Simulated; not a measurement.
# Trial structures of PH2Br: starts and ends

The calculation used DFT PBE+D3(BJ), scalar-relativistic, plane waves, PAW. All cells share a 420 eV cutoff and Γ-centred k meshes spaced at most about 0.3 Å⁻¹ (about 0.25 or finer for metals, 2π included). No spin polarisation in the final relaxations.

Each guess was relaxed in cell and atoms at zero pressure, within the symmetry of its start. These are static total energies at zero pressure. Coordination counts H or P atoms around Br (for each partner element, those within 1.25 times its shortest distance or 1.15 times the sum of covalent radii, where it is the nearest in units of that sum or under 1.3; a plus sign parts groups by distance over the sum of covalent radii; the shortest distance is added where it exceeds 1.18 times the sum of covalent radii).

| guess | made from | start group | V start (Å³/atom) | end group | V end (Å³/atom) | coordination at the end | gap on mesh (eV) | E over the lowest end (meV/atom) |
| --- | --- | --- | --- | --- | --- | --- | --- | --- |
| 1 | random cell | Immm | 17.9 | ? | ? | ? | ? | ? |
| 2 | TaInSe2 type | P-6m2 | 16.1 | P-6m2 | 12.6 | Br 2 from 3.5 Å | 0 | 232 |
| 3 | SrFeO2 type | P4/mmm | 16.2 | P4/mmm | 11.7 | Br 4 | 0 | 747 |
| 4 | Na2CdSn type | P6_3/mmc | 20.5 | P6_3/mmc | 13.8 | Br 3 | 0 | 26 |
| 5 | FeNiPt2 type | P4/mmm | 17.2 | P4/mmm | 12.9 | Br 2+8 from 3.6 Å | 0 | 389 |
| 6 | B2AsP type | P-4m2 | 15.1 | P4/mmm | 12.4 | Br 8 from 3.2 Å | 0 | 0 |

Guess 1 as it starts:

```cif
data_structure
_symmetry_space_group_name_H-M 'P 1'
_symmetry_Int_Tables_number 1
_cell_length_a 4.6634
_cell_length_b 4.6634
_cell_length_c 4.6634
_cell_angle_alpha 122.162
_cell_angle_beta 117.735
_cell_angle_gamma 90.132
_cell_volume 71.63
loop_
_atom_site_label
_atom_site_type_symbol
_atom_site_fract_x
_atom_site_fract_y
_atom_site_fract_z
_atom_site_occupancy
H1 H 0.64894 0.00000 0.64894 1
H2 H 0.35106 0.00000 0.35106 1
P1 P 0.00000 0.50000 0.50000 1
Br1 Br 0.00000 0.00000 0.00000 1
```

Question: Predict the end of this guess and its energy over the lowest end.

Answer: It ends in space group Immm (No. 71), with a = 4.727 Å, b = 6.354 Å, c = 6.565 Å, 24.6 Å³/atom and no gap. It lies 129 meV/atom over the lowest end, above guess 4 and below guess 2. The shortest distance is 0.75 Å (H–H) in this end and 1.67 Å (P–H) in the lowest (guess 6). This end holds H–H pairs as short as in free H₂ molecules (shortest 0.75 Å); in the lowest (guess 6) the shortest H–H distance is 2.36 Å.

```
H P Br
1.0
    -2.36369    3.17679    3.28249
     2.36369   -3.17679    3.28249
     2.36369    3.17679   -3.28249
H P Br
2 1 1
Direct
  0.55726 0.55726 0.00000
  0.44274 0.44274 0.00000
  0.00000 0.50000 0.50000
  0.00000 0.00000 0.00000
```

The zero of energy is the elements' standard structures at the same level (H₂ as a molecule); no fitted shifts are applied. The references include black phosphorus and crystalline Br.

Question: Is the lowest end bound against the elements?

Answer: No: its formation energy is +0.44 eV/atom. It can't be a ground state, since the elements alone are lower.

A magnetic state wasn't ruled out in cells without spin, among them P6_3/mmc, P4/mmm at 11.7 Å³/atom. With hydrogen, zero-point motion can shift formation energies by some tens of meV/atom. Cells relaxed within their symmetry can be saddle points. A lower structure may well exist outside this small set. Some structure types and database cells were kept out of the candidates from the start, so a known form may be missing.

Run times: 6 of the runs behind this (PBE+D3(BJ) cell relaxation; inputs of 4 to 8 atoms) took 30 to 94 s of wall time each (median 67 s), on one thread of Arm Neoverse V2. Launch command: `dft run input.yaml --threads 1 --pin off --max-ram 2560MiB --backend cpu --events-out ev --progress --plain --runs-dir out`. The hosts were shared with other jobs. The program was a development build.
